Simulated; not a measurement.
The (110) face of several crystals of one structure type (space group Fm-3m (No. 225)), computed alike. One member, relaxed:

```
CELL_PARAMETERS angstrom
0.00000 3.09704 3.09704
3.09704 0.00000 3.09704
3.09704 3.09704 0.00000
ATOMIC_POSITIONS crystal
La 0.50000 0.50000 0.50000
As 0.00000 0.00000 0.00000
```

Method: DFT PBE, scalar-relativistic, plane waves, PAW. Cutoff 420 eV, Γ-centred meshes, Gaussian smearing of 0.10 eV, no spin polarisation.

Each bulk is relaxed, then a slab of about 10 Å is cut and relaxed with a dipole correction; γ is the mean of the two faces.

```json
{"surface": "LaAs (110)", "cell lengths (Å)": "6.194", "planes": "5", "outer planes": "LaAs", "area (Å²)": "27.13"}
{"surface": "HfC (110)", "cell lengths (Å)": "4.651", "planes": "7", "outer planes": "HfC", "area (Å²)": "15.30"}
{"surface": "BiTe (110)", "cell lengths (Å)": "6.502", "planes": "5", "outer planes": "BiTe", "area (Å²)": "29.90"}
```

(1) Order them by surface energy, lowest first.
A. BiTe (110)
B. HfC (110)
C. LaAs (110)

(2) What are the other results?

Slabs that rebuild by over 0.8 Å, distort in their middle or lose their symmetry through the k mesh, and polar cuts of insulators, are left out. Of the terminations computed for a plane the cheapest is shown.

The slabs are thin, so differences under about 0.05 J/m² or 0.1 eV aren't settled. Spin-orbit coupling is left out, which matters for the bands of heavy elements. The rocksalt structure is a prototype's; whether LaAs takes it wasn't checked.

Answers

(1) A (0.25 J/m²), C (1.11 J/m²), B (3.57 J/m²).

(2) 
```json
{"surface": "LaAs (110)", "γ (J/m²)": "1.11", "γ·A (eV a cell)": "1.88", "top spacing (%)": "-6.5"}
{"surface": "HfC (110)", "γ (J/m²)": "3.57", "γ·A (eV a cell)": "3.41", "top spacing (%)": "-8.5"}
{"surface": "BiTe (110)", "γ (J/m²)": "0.25", "γ·A (eV a cell)": "0.47", "top spacing (%)": "-10.0"}
```

γ rises as the surface cell shrinks: the same bonds are cut on less area, and the cost a cell changes less than γ. γ spans a factor of 14.1, from BiTe (110) to HfC (110).

The smaller surface cell explains only part of the rise in γ: the cost per cell itself climbs from 0.47 eV in BiTe to 3.41 eV in HfC, a much larger change than that in area. Bond strength is therefore the main factor. In HfC the valence electrons fill bonding states of Hf d and C p character and leave the antibonding ones largely empty, so cutting these short, strongly covalent bonds is costly. LaAs, closer to a trivalent ionic solid with a filled As p shell, lies between. BiTe has more valence electrons than its p bonding states can hold, and the excess in antibonding p states probably accounts for its very cheap surface.

The top spacing contracts in all three, as expected when undercoordinated atoms strengthen their remaining back bonds, but the contraction doesn't follow γ: BiTe contracts most and LaAs least. The low γ of BiTe is no sign of a stable rocksalt phase, since the known compound is layered.

Wall times, where recorded: PBE cell relaxation (3 runs, 2 atoms), 6.9 to 12 s each; PBE single point (6 runs, 2 to 14 atoms), 6.5 s to 3.3 min each; PBE relaxation (3 runs, 10 to 14 atoms), 2.9 to 13 min each. They ran on 2 to 4 threads of Arm Neoverse V1 or Arm Neoverse V2. Launch command of the longest: `dft run input.yaml --threads 2 --pin off --max-ram 5632MiB --backend cpu --events-out ev --progress --plain --runs-dir out`. This isn't a like-for-like benchmark. The hosts were shared, so the times are rough. The program was a development build.
